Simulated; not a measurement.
**Run, KTaPb3**

input.yaml

```yaml
crystal:
  lattice:
    - [4.948431, 0.0, 0.0]
    - [0.0, 4.948431, 0.0]
    - [0.0, 0.0, 4.948431]
  atoms:
    - { symbol: K, position: [0.5, 0.5, 0.5] }
    - { symbol: Pb, position: [0.5, 0.0, 0.0] }
    - { symbol: Pb, position: [0.0, 0.5, 0.0] }
    - { symbol: Pb, position: [0.0, 0.0, 0.5] }
    - { symbol: Ta, position: [0.0, 0.0, 0.0] }
kpoints:
  mp_grid: { grid: [2, 2, 2], shift: [0, 0, 0] }
magnetization:
  noncollinear: true
  spin_orbit: true
scf:
  occupations: { method: gaussian, width: 0.2324 }
hamiltonian:
  pseudopotentials: { kind: paw_fr }
  xc: hse06
basis:
  ecutwfc: 420
  fft_grid_basis: typed
output:
  forces: true
  stress: true
  eigenvalues: true
  bader: true
  populations: true
  elf: true
  write_potential: true
  volumetric_format: npy
  dos:
    e_range: [-12, 8]
    de: 0.05
    projected: { site_lists: { K: [K], Pb: [Pb], Ta: [Ta] } }
    method: { smearing: { sigma: 0.1, scheme: gaussian } }
```

The state carries no moments; the state need not be the lowest.

Parts of the output:

```
Warning: output.stress: scf.convergence.dr2_threshold = 1e-7 eV (the SCF's general default) is looser than the 5e-10 eV advised for a printed stress (1e-10 eV for each atom of the cell: 5).
Warning: output.stress: scf.exx.energy_threshold = 1e-6 eV is looser than the 5e-8 eV advised for a stress under a hybrid functional (1e-8 eV for each atom of the cell: 5). Every SCF of the exchange loop can meet its threshold on dr2 while the loop round them stops early: no threshold on dr2 bounds what that leaves in the stress. Set scf.exx.energy_threshold to 5e-8 eV or tighter.
exact exchange: scf.exx.singularity resolves to wigner_seitz, which cuts the screened interaction at the faces of the exchange supercell's Wigner-Seitz cell, so that each pair interacts once, at the shortest of its separations (the periodic images that this leaves out come, for a point-like exchange hole, to about 0.008 eV on a filled level).
Pseudopotentials: kind: paw_fr
Pseudopotential: K, paw_fr, valence charge 9, recommended cutoff 420 eV (normal), K.paw#standard-fr
Pseudopotential: Pb, paw_fr, valence charge 14, recommended cutoff 420 eV (normal), Pb.paw#standard-fr
Pseudopotential: Ta, paw_fr, valence charge 13, recommended cutoff 420 eV (normal), Ta.paw#standard-fr
Functional definition: HSE06
  exchange = pbe_x - a*pbe_x_sr(omega) + a*exact_x_sr(omega)
  correlation = pbe_c
Crystal: 5 atoms, lattice volume = 121.172 Å³
Basis set: ecut = 420 eV, 2373 PW (Γ), exchange–correlation on 72×72×72 points (8 copies of the dense FFT grid, shifted against one another)
Bands: 78, of which v1, the nominal top of the filled ones, is band 64 counted from 1 (63 counted from 0)
Symmetry: 48 space group operations + 48 with time reversal
Magnetic group: BNS 221.93 (UNI 1595), of the structure as read, at distance tolerance 4.9e-5 Å
k-points: 4 of 8
Initial density: superposition of atomic densities (chi_scale 0.1, normalization cell, long waves kept (reshape's long-wave potential 0.00 eV rms))
Magnetization: |M| = 0.0000 μB,  M = (+0.0000, +0.0000, +0.0000) μB
Absolute magnetization: 0.0000 μB (∫|m|)
  site 0: m = (+0.0000, +0.0000, +0.0000) μB, |m| = 0.0000 μB  (R = 1.44 Å)
  site 1: m = (+0.0000, +0.0000, +0.0000) μB, |m| = 0.0000 μB  (R = 1.02 Å)
  site 2: m = (+0.0000, +0.0000, +0.0000) μB, |m| = 0.0000 μB  (R = 1.02 Å)
  site 3: m = (+0.0000, +0.0000, +0.0000) μB, |m| = 0.0000 μB  (R = 1.02 Å)
  site 4: m = (+0.0000, +0.0000, +0.0000) μB, |m| = 0.0000 μB  (R = 1.02 Å)
Free energy (F): -47234.0473 eV
Frozen-core exchange: fock
Harris-Foulkes:  -47234.0473 eV  (|F-HF|=6.74e-9)
Internal energy: -47233.9806 eV  (E = F + TS)
E sigma→0 (E₀):  -47234.0140 eV
Entropy (-TS):   -0.0666 eV (-13.329 meV/atom)
Fermi energy:    12.8097 eV
--- Per-component energies (eV) ---
  E_band       = -370.9705
  E_kinetic    = 1527.1574
  E_local      = -4751.6790  (includes V_loc(G=0)·N_el)
  E_nonlocal   = 1081.1494
  E_hartree    = 1920.0968
  E_xc         = -817.0464
  E_vxc        = -621.3486  (∫ρ·V_xc dr)
  E_exx        = -156.5462  (= α·E_x^exact, valence–valence)
  E_paw        = -40512.2754  (= ΣΔE_a)
  E_vpaw       = -1133.3550  (= ΣTr[D̂ρ^β])
  E_aug_tail   = 0.0003  (compensation charges beyond the density's cutoff)
  E_ewald      = -5522.3388
  E_core_change = -2.4985  (= ΣΔE_core)
  E_smearing   = -0.0666  (= −TS)
--- Stress (GPa, compression-positive) ---
       32.2081       0.0000       0.0000
        0.0000      32.2081       0.0000
        0.0000       0.0000      32.2081
  P = ⅓ Tr σ = 32.2081 GPa (322.081 kbar)
--- Löwdin populations: 5 sites ---
  site symbol       q [e]
     0      K      8.1816
     1     Pb     14.1592
     2     Pb     14.1592
     3     Pb     14.1592
     4     Ta     13.0346
  spilling = 0.0048 (of n_electrons = 64.0000)
--- Bader charges: 5 sites ---
  site symbol  charge [e]  shift [e]  m_x [muB]  m_y [muB]  m_z [muB]
     0      K      0.6728     0.0000     0.0000     0.0000     0.0000
     1     Pb     -0.5027     0.0013     0.0000     0.0000     0.0000
     2     Pb     -0.5027     0.0013     0.0000     0.0000     0.0000
     3     Pb     -0.5027     0.0013     0.0000     0.0000     0.0000
     4     Ta      0.8354     0.0039     0.0000     0.0000     0.0000
```

Origin: a known structure type with other elements, at an estimated volume, so it need not be a known compound. Caveats: the exchange threshold is loose for a stress; the SCF threshold is loose for a stress; hybrid functional on a coarse k mesh; atoms or cell far from equilibrium; wide smearing; hybrid pressures are less sure with W, Ta, Re, Os or Al on these datasets.

Timing: the run behind this (5 atoms in its input) took 1.7 min on 2 threads (processor not recorded). The program was a development build.
